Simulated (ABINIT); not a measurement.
Crystal: ReS2.

```
Re S
1.0
     4.11344    0.00000    0.00000
     0.00000    4.11344    0.00000
     0.00000    0.00000    2.94188
Re S
1 2
Direct
  0.00000 0.00000 0.00000
  0.50000 0.00000 0.50000
  0.00000 0.50000 0.50000
```

The cell was built by a generator and needn't be a form met in nature.

Base run:

* Program: ABINIT 10.8.3 (patched build)
* Functional: LDA
* Potentials or basis: JTH PAW PBE v2.0
* Cutoff: 599 eV
* k mesh: 7 × 7 × 9
* Occupations: fermi-dirac, width 0.05 eV
* Spin: no spin polarisation
* Hubbard terms: Re d U = 0 eV

Its results: band gap on the k mesh none (metal or under the smearing width); pressure -8.0 GPa.

Q: The run is repeated on the same cell with these changes: hubbard terms from Re d U = 0 eV to Re d U = 8 eV. What comes out?

A: Band gap on the k mesh none (metal or under the smearing width); pressure -1.2 GPa.

Caveats: the PAW data sets were made with another functional, which shifts forces and pressure a little; U without spin polarisation on a metal has little footing.

Time and hardware: of two timed runs behind this (inputs of 3 atoms), the shorter took 6 min of wall time and the longer 6.2 min, on one thread of Arm Neoverse V2. Launch command: `abinit run.abi > log 2>&1`. The hosts were shared, so the times are rough.
